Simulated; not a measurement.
An ordered 8-atom cell of Al3BSb4 on the zincblende lattice (I-42m) at its r2SCAN geometry, run in a PAW code at 3 levels of theory. Note: simulated data, non-magnetic, for a generated structure that need not be the stable one.

The PBE+SOC input:
```yaml
crystal:
  lattice:
    - [-2.9818823948, 2.9818823948, 5.918596223]
    - [2.9818823948, -2.9818823948, 5.918596223]
    - [2.9818823948, 2.9818823948, -5.918596223]
  atoms:
    - { symbol: B, position: [0.0, 0.0, 0.0] }
    - { symbol: Sb, position: [0.3382849411, 0.3382849411, 0.4454393495] }
    - { symbol: Al, position: [0.75, 0.25, 0.5] }
    - { symbol: Sb, position: [0.1071544084, 0.6617150589, 0.0] }
    - { symbol: Al, position: [0.5, 0.5, 0.0] }
    - { symbol: Sb, position: [0.8928455916, 0.8928455916, 0.5545606505] }
    - { symbol: Al, position: [0.25, 0.75, 0.5] }
    - { symbol: Sb, position: [0.6617150589, 0.1071544084, 0.0] }
kpoints:
  mp_grid: { grid: [6, 6, 6] }
  band_path:
    path:
      - [0.0, 0.0, 0.0]
      - [0.0, 0.0, 0.5]
      - [0.25, 0.25, 0.25]
      - [0.0, 0.5, 0.0]
      - [0.5, 0.5, -0.5]
      - [0.3134575945, 0.6865424055, -0.3134575945]
      - [-0.3134575945, 0.3134575945, 0.3134575945]
      - [-0.126915189, 0.126915189, 0.5]
      - [0.5, 0.5, -0.126915189]
    npoints: 1
hamiltonian:
  xc: pbe
scf:
  occupations: { method: fermi_dirac, width: 0.02 }
  n_extra_bands: 12
magnetization:
  noncollinear: true
  spin_orbit: true
output:
  forces: true
  stress: true
  eigenvalues: true
  write_density: true
  write_potential: true
  elf: true
  volumetric_format: npy
```

Main results, then, where recorded, the levels near the gap in eV from the Fermi energy (columns number the bands from 0), one row a point of the path (Γ, X, P, N, M, S, S₀, R, G):
```
Crystal: 8 atoms, lattice volume = 210.504 Å³
Symmetry: 8 space group operations + 8 with time reversal
Magnetic group: BNS 121.328 (UNI 988)
```
```
Basis set: ecut = 420 eV, 4111 PW (Γ)
k-points: 30 of 216 (time reversal used)
SCF 1 converged in 9 iterations: F = -27715.716047 eV  dr2 = 2.20e-8
Free energy (F): -27715.716047 eV
Fermi energy:    7.525829 eV
--- Forces (eV/Å), atoms counted from 1 ---
  atom   1  B       0.00000      0.00000      0.00000
  atom   2  Sb    -0.04900    -0.04900    -0.05128
  atom   3  Al      0.00000      0.00000      0.00000
  atom   4  Sb      0.04900    -0.04900      0.05128
  atom   5  Al      0.00000      0.00000      0.00000
  atom   6  Sb      0.04900      0.04900    -0.05128
  atom   7  Al      0.00000      0.00000      0.00000
  atom   8  Sb    -0.04900      0.04900      0.05128
--- Stress (GPa, compression-positive) ---
        1.136796       0.000000       0.000000
        0.000000       1.136796       0.000000
        0.000000       0.000000       1.131837
  P = ⅓ Tr σ = 1.1351 GPa (11.351 kbar)
```
```tsv
band_64	band_65	band_66	band_67	band_68	band_69	band_70	band_71	band_72	band_73	band_74	band_75	band_76	band_77
-2.703	-2.703	-0.919	-0.919	-0.314	-0.314	-0.263	-0.263	0.351	0.351	0.463	0.463	1.282	1.282
-1.661	-1.661	-1.479	-1.479	-1.360	-1.360	-1.138	-1.138	0.276	0.276	1.041	1.041	1.571	1.571
-1.821	-1.821	-1.780	-1.780	-1.424	-1.424	-1.222	-1.222	0.940	0.940	1.115	1.115	1.972	1.972
-2.553	-2.553	-2.375	-2.375	-1.775	-1.775	-1.508	-1.508	1.675	1.675	2.117	2.117	2.294	2.294
-2.312	-2.312	-2.131	-2.131	-1.903	-1.903	-1.623	-1.623	0.704	0.704	0.705	0.705	0.707	0.707
-2.545	-2.497	-2.276	-2.226	-1.654	-1.634	-1.378	-1.280	0.701	0.715	1.719	1.720	2.086	2.184
-2.545	-2.497	-2.276	-2.226	-1.654	-1.634	-1.378	-1.280	0.701	0.715	1.719	1.720	2.086	2.184
-1.974	-1.894	-1.863	-1.767	-1.606	-1.584	-1.286	-1.285	0.604	0.658	1.382	1.453	2.235	2.242
-1.974	-1.894	-1.863	-1.767	-1.606	-1.584	-1.286	-1.285	0.604	0.658	1.382	1.453	2.235	2.242
```

With PBE+SOC the valence top lies at Γ and the conduction bottom at X, 0.54 eV higher; the smallest vertical gap, at Γ, is 0.61 eV.

HSE06. Against the first input these blocks differ (the band path and keys that only write files left aside):
```yaml
kpoints:
  mp_grid: { grid: [4, 4, 4] }
hamiltonian:
  xc: hse06
scf:
  occupations: { method: fixed }
  n_extra_bands: 6
```
(magnetization left out)

```
Basis set: ecut = 420 eV, 4111 PW (Γ)
k-points: 13 of 64 (time reversal used)
SCF 1 stopped early in 5 iterations: F = -27706.060255 eV  dr2 = 1.71e-5
Exchange kernel: α = 0.2500, screened, ω = 0.2079 Å⁻¹, Wigner–Seitz truncation, v(0) = 1046.8118 eV·Å³, q-mesh 4×4×4
SCF 2 stopped early in 8 iterations: F = -27724.937483 eV  dr2 = 2.18e-6
hybrid outer 1: dexx = +1.955e-2 eV, tail = 9.91e-5 eV
SCF 3 converged in 5 iterations: F = -27724.937271 eV  dr2 = 2.00e-9
hybrid outer 2: dexx = +1.591e-6 eV, tail = 1.83e-8 eV, Δε = 1.29e-3 eV, ΔF = 5.64e-4 eV/Å
Free energy (F): -27724.937271 eV
Fermi energy:    6.729940 eV
--- Forces (eV/Å), atoms counted from 1 ---
  atom   1  B       0.00000      0.00000      0.00000
  atom   2  Sb    -0.04915    -0.04915    -0.05045
  atom   3  Al      0.00000      0.00000      0.00000
  atom   4  Sb      0.04915    -0.04915      0.05045
  atom   5  Al      0.00000      0.00000      0.00000
  atom   6  Sb      0.04915      0.04915    -0.05045
  atom   7  Al      0.00000      0.00000      0.00000
  atom   8  Sb    -0.04915      0.04915      0.05045
--- Stress (GPa, compression-positive) ---
       -0.515081       0.000000       0.000000
        0.000000      -0.515081       0.000000
        0.000000       0.000000      -0.509002
  P = ⅓ Tr σ = -0.5131 GPa (-5.131 kbar)
```
```tsv
band_32	band_33	band_34	band_35	band_36	band_37	band_38
-2.564	-0.086	0.000	0.000	1.360	1.443	2.476
-1.321	-1.085	-0.982	-0.845	1.307	2.150	2.704
-1.446	-1.446	-1.076	-0.856	1.986	2.225	3.114
-2.198	-2.127	-1.394	-1.157	2.741	3.240	3.441
-1.922	-1.922	-1.416	-1.416	1.688	1.688	1.690
-2.127	-2.045	-1.278	-0.941	1.692	2.792	3.290
-2.127	-2.045	-1.278	-0.941	1.692	2.792	3.290
-1.526	-1.514	-1.190	-0.977	1.662	2.533	3.429
-1.526	-1.514	-1.190	-0.977	1.662	2.533	3.429
```

HSE06 gives an indirect gap of 1.31 eV, from Γ to X; the least direct gap is 1.36 eV at Γ. The mean pressure at these positions is -0.5 GPa, compression counted positive. The stress of a hybrid is loosely converged here.

PBE0. Against the first input these blocks differ (the band path and keys that only write files left aside):
```yaml
kpoints:
  mp_grid: { grid: [4, 4, 4] }
hamiltonian:
  xc: pbe0
scf:
  occupations: { method: fixed }
  n_extra_bands: 6
```
(magnetization left out)

```
Basis set: ecut = 420 eV, 4111 PW (Γ)
k-points: 13 of 64 (time reversal used)
SCF 1 stopped early in 5 iterations: F = -27706.061174 eV  dr2 = 1.66e-5
SCF 2 stopped early in 7 iterations: F = -27722.265866 eV  dr2 = 1.04e-5
hybrid outer 1: dexx = +3.479e-2 eV, tail = 1.33e-4 eV
SCF 3 converged in 7 iterations: F = -27722.265677 eV  dr2 = 8.88e-10
hybrid outer 2: dexx = +1.855e-6 eV, tail = 2.43e-8 eV, Δε = 1.46e-3 eV, ΔF = 2.31e-3 eV/Å
Free energy (F): -27722.265677 eV
Fermi energy:    6.424685 eV
--- Forces (eV/Å), atoms counted from 1 ---
  atom   1  B       0.00000      0.00000      0.00000
  atom   2  Sb    -0.04652    -0.04652    -0.04946
  atom   3  Al      0.00000      0.00000      0.00000
  atom   4  Sb      0.04652    -0.04652      0.04946
  atom   5  Al      0.00000      0.00000      0.00000
  atom   6  Sb      0.04652      0.04652    -0.04946
  atom   7  Al      0.00000      0.00000      0.00000
  atom   8  Sb    -0.04652      0.04652      0.04946
--- Stress (GPa, compression-positive) ---
       -0.627390       0.000000       0.000000
        0.000000      -0.627390       0.000000
        0.000000       0.000000      -0.619426
  P = ⅓ Tr σ = -0.6247 GPa (-6.247 kbar)
```
```tsv
band_32	band_33	band_34	band_35	band_36	band_37	band_38
-2.626	-0.088	0.000	0.000	1.978	2.065	3.091
-1.352	-1.119	-1.008	-0.871	1.917	2.765	3.344
-1.479	-1.479	-1.109	-0.884	2.618	2.850	3.747
-2.261	-2.187	-1.432	-1.191	3.384	3.888	4.088
-1.967	-1.967	-1.459	-1.459	2.308	2.308	2.313
-2.180	-2.102	-1.313	-0.967	2.309	3.429	3.941
-2.180	-2.102	-1.313	-0.967	2.309	3.429	3.941
-1.555	-1.550	-1.212	-1.001	2.267	3.145	4.087
-1.555	-1.550	-1.212	-1.001	2.267	3.145	4.087
```

The PBE0 gap is indirect, 1.92 eV (Γ to X), below the direct gap of 1.98 eV at Γ. The mean pressure at these positions is -0.6 GPa, compression counted positive. The stress of a hybrid is loosely converged here.

Small level splittings and stresses of the hybrids carry the error of their coarser meshes.

Totals of different functionals, or with and without spin-orbit coupling, can't be compared.

Only the levels marked +SOC include spin-orbit coupling.

Timing: 6 timed runs behind this (inputs of 8 atoms) needed 16 s to 3.1 min of wall time each (median 65 s), on 4 threads of Arm Neoverse V2. Of these: PBE band structure, 16 s; PBE relaxation, 37 s; r2SCAN relaxation, 58 s; PBE0 single point, 3.1 min; HSE06 single point, 3.1 min. Launch command: `dft run input.yaml --threads 4 --pin off --max-ram 6451MiB --backend cpu --events-out ev --progress --plain --runs-dir out`. This isn't a like-for-like benchmark. The hosts were shared, and the program was a development build.
